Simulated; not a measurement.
Computed with DFT PBE, scalar-relativistic, plane waves, PAW. Settings: cutoff 420 eV, Γ-centred meshes spaced at most about 0.3 Å⁻¹, and about 0.25 Å⁻¹ or finer for metals (2π included), Gaussian smearing. No spin polarisation.

Each guess is relaxed in cell and atoms at zero pressure, on a coarse mesh first where it starts far from rest and then on a converged one. The steps can't lower the symmetry of the start, but it can rise. Energies are static (0 K, no zero-point motion).

Two unrelaxed guesses for Ti3W2:

A.

```xyz
5
Lattice="4.0162 0.0000 0.0000 -2.0081 3.4781 0.0000 0.0000 0.0000 6.4159" Properties=species:S:1:pos:R:3 pbc="T T T"
Ti    2.0081    0.0000    3.2079
Ti   -1.0041    1.7391    3.2079
Ti    1.0041    1.7391    3.2079
W     0.0000    0.0000    1.1323
W     0.0000    0.0000    5.2835
```

B.

```xyz
5
Lattice="2.2208 1.2822 4.5333 -2.2208 1.2822 4.5333 0.0000 -2.5644 4.5333" Properties=species:S:1:pos:R:3 pbc="T T T"
Ti    0.0000    0.0000    8.1599
Ti    0.0000    0.0000    5.4399
Ti    0.0000    0.0000    0.0000
W     0.0000    0.0000    2.7200
W     0.0000    0.0000   10.8799
```

Problem. Do they relax into the same structure? If not, which is lower?

Solution. No. B ends lower, by 1.38 eV/atom. A: P6/mmm at 17.9 Å³/atom → P6/mmm at 23.9 Å³/atom; B: R-3m at 15.5 Å³/atom → R-3m at 16.3 Å³/atom. Counting all near atoms (those within 1.25 times the shortest distance at each site; a plus sign parts nearer from farther groups), the end of A has Ti 8, W 1+1 and the end of B has Ti 8+6, W 8+6. End of A. Conventional cell: a = 5.309 Å, c = 4.898 Å. Ti has 4 Ti at 2.65 Å and 4 W at 2.89 Å; W is surrounded by 1 W at 2.27 Å, 1 W at 2.63 Å and 6 Ti at 2.89 Å. End of B. Conventional cell: a = 4.545 Å, c = 13.692 Å. Around Ti on a site of symmetry 3m lie 4 W at 2.72–2.80 Å, 4 Ti at 2.76–2.82 Å, 3 Ti at 3.15 Å and 3 W at 3.21 Å; around Ti on a site of symmetry -3m lie 2 W at 2.71 Å, 6 Ti at 2.76 Å and 6 W at 3.21 Å; W is surrounded by 5 Ti at 2.71–2.80 Å, 3 W at 2.76 Å and 6 Ti at 3.21 Å.

Ends held by symmetry can be saddle points. Spin–orbit coupling, which can matter for W, is left out.
